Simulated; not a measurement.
Computed with DFT PBE, scalar-relativistic, plane waves, PAW. Several structures of TaAl3O were relaxed, and the powder pattern of one of them was computed from 10° to 70° in 2θ (λ = 1.5406 Å; lines under 1 % are left out).

Cu Kα1 powder pattern (kinematic, no thermal factors).
```
2θ (°)  relative intensity
 21.66                  72
 30.82                 100
 37.99                  80
 44.15                  50
 49.69                  37
 54.81                  40
 64.21                  32
 68.63                  19
```

Task: Which structure gives it?
A. Space group P-6m2 (No. 187), hexagonal, a = 5.801 Å, c = 2.863 Å. Around Ta lie 2 Ta at 2.86 Å, 6 Al at 2.90 Å and 3 O at 3.35 Å; Al is surrounded by 1 O at 1.78 Å, 4 Al at 2.72–2.86 Å, 2 Ta at 2.90 Å and 2 Al at 3.08 Å; around O lie 3 Al at 1.78 Å, 2 O at 2.86 Å and 3 Ta at 3.35 Å.
B. Space group Pm-3m (No. 221), cubic, a = 4.099 Å. Around Ta lie 12 Al at 2.90 Å; Al is surrounded by 2 O at 2.05 Å, 4 Ta at 2.90 Å and 8 Al at 2.90 Å; O is surrounded by 6 Al at 2.05 Å.
C. Space group P6/mmm (No. 191), hexagonal, a = 5.608 Å, c = 3.850 Å. Ta is surrounded by 2 O at 1.92 Å and 6 Al at 2.80 Å; Al is surrounded by 4 Al at 2.80 Å and 2 Ta at 2.80 Å; O is surrounded by 2 Ta at 1.92 Å.

Result: B. Its strongest line, at 2θ = 30.82°, has d = λ/(2 sin θ) = 2.899 Å and is the (1 1 0) reflection of the conventional Pm-3m cell with a = 4.099 Å. The others have their strongest lines at 17.6° (A); 18.3° (C).

The cells needn't be stable.
